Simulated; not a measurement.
# Structure optimisation: manganese, hcp

Level of theory: DFT, revPBE, plane waves (420 eV) with PAW, scalar-relativistic. The PAW files were generated under PBE, with cores re-solved for the functional.

k-point mesh 14×14×8, Fermi-Dirac smearing 0.1 eV, no spin polarisation. Cell and atoms relax.

Starting structure:

```cif
data_structure
_symmetry_space_group_name_H-M 'P 1'
_symmetry_Int_Tables_number 1
_cell_length_a 2.5518
_cell_length_b 2.5518
_cell_length_c 4.1671
_cell_angle_alpha 90.000
_cell_angle_beta 90.000
_cell_angle_gamma 120.000
_cell_volume 23.50
loop_
_atom_site_label
_atom_site_type_symbol
_atom_site_fract_x
_atom_site_fract_y
_atom_site_fract_z
_atom_site_occupancy
Mn1 Mn 0.33333 0.66667 0.25000 1
Mn2 Mn 0.66667 0.33333 0.75000 1
```

**Question.** What cell does the relaxation end in?

**Answer.** P6_3/mmc with a = 2.495 Å, c = 4.034 Å (c/a = 1.617); 10.88 Å³ per atom against 11.75 at the start (-7.4 %).

**Question.** How much energy does the relaxation gain?

**Answer.** 51.2 meV per atom.

Path of the relaxation (the plane waves are chosen anew near the end, which can shift the energy a little):

```csv
step,E − E(final) (meV/atom),V (Å³/atom),P (GPa),max force (eV/Å)
0,51.19,11.750,-17.31,0.000
1,2.55,11.068,-4.47,0.000
2,-0.34,10.847,0.72,0.000
3,-0.39,10.877,-0.01,0.000
4,-0.40,10.877,0.00,0.000
5,0.00,10.877,0.04,0.000
```

Spin polarisation is off here; a magnetic state may lie lower.

The revPBE relaxation behind this (2 atoms in its input) needed 4.2 s of wall time on 2 threads of Intel Xeon 6975P-C (Granite Rapids). Command: `dft run input.yaml --threads 2 --pin off --max-ram 5120MiB --backend cpu --events-out ev --progress --plain --runs-dir out`. The host was shared, so the time is rough. The program was a development build.
